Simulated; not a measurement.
# PbO: the cell at several levels of theory

The task here is to estimate one member of a computed series from the others.

Code: an electronic-structure code. PAW datasets, plane waves, zero pressure. All values are calculated for a non-magnetic cell, which may be hypothetical.

## The system as given

In-plane lattice: a = 3.703 Å, b = 3.086 Å, γ = 90.0°; thickness between the outer nuclei 2.06 Å. Around Pb lie 3 O at 1.93–2.15 Å; around O lie 3 Pb at 1.93–2.15 Å.

The structure in full:

```cif
data_structure
_symmetry_space_group_name_H-M 'P 1'
_symmetry_Int_Tables_number 1
_cell_length_a 3.7034
_cell_length_b 3.0862
_cell_length_c 19.0000
_cell_angle_alpha 90.000
_cell_angle_beta 90.000
_cell_angle_gamma 90.000
_cell_volume 217.16
loop_
_atom_site_label
_atom_site_type_symbol
_atom_site_fract_x
_atom_site_fract_y
_atom_site_fract_z
_atom_site_occupancy
Pb1 Pb 0.10000 0.00000 0.55414 1
O1 O 0.50000 0.50000 0.54548 1
Pb2 Pb 0.60000 0.50000 0.44586 1
O2 O 0.00000 0.00000 0.45452 1
```
Two periodic directions, a and b.

The first run:

input.yaml reads:

```yaml
crystal:
  lattice:
    - [3.70344933, 0.0, 0.0]
    - [0.0, 3.086207775, 0.0]
    - [0.0, 0.0, 19.0]
  atoms:
    - { symbol: Pb, position: [0.1, 0.0, 0.5541439961] }
    - { symbol: O, position: [0.5, 0.5, 0.5454809567] }
    - { symbol: Pb, position: [0.6, 0.5, 0.4458560039] }
    - { symbol: O, position: [0.0, 0.0, 0.4545190433] }
  periodic: [true, true, false]
kpoints:
  mp_grid: { grid: [6, 8, 1] }
hamiltonian:
  xc: pbe
scf:
  occupations: { method: fermi_dirac, width: 0.02 }
relax:
  f_tol: 0.005
  cell: {}
```

Steps of the session up to this table: Relaxation with PBE; Relaxing with r2SCAN; PBEsol: cell and atoms; Relaxing with LDA; HSE06: cell and atoms.

One of the session's tables, all rows but one given; the rest of the session is left out.

| level | a (Å) | area (Å²/atom) |
| --- | --- | --- |
| PBE | 3.746 | 3.355 |
| r2SCAN | 3.648 | 3.207 |
| PBEsol | ? | ? |
| LDA | 3.429 | 2.939 |
| HSE06 | 3.765 | 3.327 |

Q: Estimate the row for PBEsol from the others.

The run gave: a (Å): 3.532; area (Å²/atom): 3.085. In the column «a (Å)» it lies between LDA (3.429) and r2SCAN (3.648).

The first relaxation changed the area by +17.4 % from the start. LDA gives the smallest cell and PBE the largest; they differ by 14.1 % in area, a mean of 6.8 % in length. The meshes differ: PBE 6×8×1, r2SCAN 6×6×1, PBEsol 6×6×1, LDA 6×6×1, HSE06 4×4×1.

Limits of these values: Warnings in the runs' records: band table not solved further, slab cell height set.
